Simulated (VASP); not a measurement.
SiGe:

```
Si Ge
1.0
     0.00000    5.56500    5.56500
     5.56500    0.00000    5.56500
     5.56500    5.56500    0.00000
Si Ge
8 8
Cartesian
  0.0000 0.0000 0.0000
  5.5650 2.7825 2.7825
  4.1738 1.3913 4.1738
  6.9563 4.1738 4.1738
  0.0000 2.7825 2.7825
  5.5650 5.5650 5.5650
  1.3913 4.1738 4.1738
  4.1738 6.9563 4.1738
  2.7825 2.7825 0.0000
  2.7825 0.0000 2.7825
  1.3913 1.3913 1.3913
  4.1738 4.1738 1.3913
  2.7825 5.5650 2.7825
  2.7825 2.7825 5.5650
  4.1738 4.1738 6.9563
  6.9563 6.9563 6.9563
```

The cell comes from a database or a generator and needn't be the stable form of this composition.

| Quantity | Value |
| --- | --- |
| Program | VASP 6.6.1 |
| Task | relaxation of cell and atoms |
| Functional | PBE |
| Potentials or basis | VASP PAW PBE potentials, release 64 (Si, Ge_d) |
| Cutoff | 400 eV |
| k mesh | 6 × 6 × 6 |
| Occupations | gaussian, width 0.01 eV |
| Spin | no spin polarisation |

At the start: pressure 1.4 GPa; volume 21.54 Å³/atom.

Where does the relaxation end?

Over 5 steps the energy falls by 10.7 meV/atom and the volume is 21.90 Å³/atom (+1.6 %); space group P4_322 (No. 95, to 0.05 Å).

Step by step:
| step | energy change (eV) | largest force (eV/Å) | pressure (GPa) | volume (Å³) |
| --- | --- | --- | --- | --- |
| 1 | 0.0000 | 0.5672 | 1.36 | 344.69 |
| 2 | -0.1544 | 0.1409 | -0.71 | 353.87 |
| 3 | -0.1547 | 0.1261 | -0.78 | 354.26 |
| 4 | -0.1707 | 0.0152 | 0.12 | 349.84 |
| 5 | -0.1711 | 0.0039 | 0.03 | 350.37 |

Final structure:
```
Si Ge
1.0
     0.00000    5.59491    5.59565
     5.59565    0.00000    5.59565
     5.59565    5.59491    0.00000
Si Ge
8 8
Cartesian
  5.5956 5.5949 11.1575
  5.5956 2.7975 2.8316
  4.2305 1.3987 4.1967
  6.9608 4.1962 4.1967
  5.5956 8.3924 2.8316
  5.5956 5.5949 5.5619
  1.3651 4.1962 4.1967
  4.2305 6.9936 4.1967
  8.3935 8.3924 11.1557
  8.3935 5.5949 2.8335
  1.3633 1.3987 1.3989
  4.2324 4.1962 1.3989
  2.7978 5.5949 2.8335
  2.7978 2.7975 5.5600
  4.2324 4.1962 6.9946
  6.9589 6.9936 6.9946
```

The PBE cell relaxation behind this (16 atoms in its input) took 70 min of wall time on one MPI rank of Intel Xeon Platinum 8375C (Ice Lake). The command was `mpirun -np 1 vasp_std > vasp.out`. The host was shared with other jobs.
